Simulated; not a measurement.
**Calculated field gradients at the nuclei for ZrO₂**

The cell is an entry of the Crystallography Open Database (COD), ions relaxed with PBE at fixed cell.

```xyz
12
Lattice="5.1505 0.0000 0.0000 0.0000 5.2116 0.0000 -0.8529 0.0000 5.2485" Properties=species:S:1:pos:R:3 pbc="T T T"
Zr    1.2457    0.2203    1.1006
Zr    3.4784    2.8261    1.5237
Zr    3.0519    4.9913    4.1479
Zr    0.8192    2.3855    3.7248
O     0.0721    1.7529    1.7909
O     4.6519    4.3587    0.8333
O     4.2255    3.4587    3.4575
O    -0.3543    0.8529    4.4152
O     1.9002    3.9489    2.5145
O     2.8238    1.3431    0.1097
O     2.3974    1.2627    2.7340
O     1.4738    3.8685    5.1387
```

Atom numbers follow the list; atoms alike are taken as one site, whose name carries the number of the first.

The numbers come from a DFT calculation (r2SCAN, plane waves and PAW (field gradients read without the response of the frozen cores, which leaves them typically 4 to 6 % off), scalar-relativistic, 500 eV cutoff, Γ-centred 5×5×5 k-points, Fermi–Dirac smearing 0.02 eV).

Conventions: |V_zz| ≥ |V_yy| ≥ |V_xx|, η = (V_xx − V_yy)/V_zz, C_Q = eQV_zz/h. Directions are in the Cartesian axes of the cell vectors above, for the atom listed; none is given where the gradient is under 0.02 or η is above 0.95.

**Question.** What field gradients does the calculation give at each kind of site?

**Answer.** 

```
site  first atom          first shell  V_zz (10²¹ V/m²)     η  direction of V_zz (x, y, z)
  Zr           1   7 O at 2.05–2.25 Å              5.50  0.10              -0.45 0.04 0.89
  O5           5  3 Zr at 2.05–2.17 Å              1.08  0.85              -0.53 0.67 0.52
  O9           9  4 Zr at 2.15–2.25 Å              1.16  0.82              0.80 0.41 -0.45
```

Without spin–orbit coupling (the program notes it for Zr) the gradients can shift by some per cent, and by up to a factor of two, as the program warns.

The run took 25 s of wall time (25 s of CPU time) and 0.87 GiB at its peak, on 1 thread of AMD EPYC 9R14 (Zen 4) (x86_64; 16 cores open to the job, memory cap 3.0 GiB, no GPU), a shared host with a load of 0.1 a core.
